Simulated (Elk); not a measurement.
## A metal with nuclear charge 56.00 (Ba)

Elk 11.2.3 (with local patches), all-electron APW+lo, PBE, scalar-relativistic bands, R·Kmax = 7.5, lmax = 8, energies extrapolated to zero smearing, Fermi–Dirac smearing of 0.054 eV, spheres of 2.60 bohr, meshes bcc 11×11×11, fcc 11×11×11, hcp 10×10×6; all structures at 63.44 Å³/atom, hcp at c/a = 1.62. For eight real non-magnetic metals such differences agreed with a second LAPW code within 2 meV/atom on the same meshes, but the meshes themselves leave up to 10 meV/atom. N(EF) comes from the interpolated density of states. The volume was set, not relaxed.

(1) Which structure is lowest at this volume?

Results:

(1) bcc, 16 meV/atom below hcp:

```json
{"structure": "bcc", "E − E(bcc, no spin) (meV/atom)": "0.0", "N(EF), interpolated DOS (states/eV/atom)": "1.32"}
{"structure": "fcc", "E − E(bcc, no spin) (meV/atom)": "17.9", "N(EF), interpolated DOS (states/eV/atom)": "1.67"}
{"structure": "hcp", "E − E(bcc, no spin) (meV/atom)": "16.2", "N(EF), interpolated DOS (states/eV/atom)": "1.63"}
```

Time and hardware: 3 timed runs behind this took 28 to 92 s of wall time each, on one thread of Arm Neoverse N1. Launch command: `OMP_NUM_THREADS=1 elk`. The hosts were shared with other jobs.
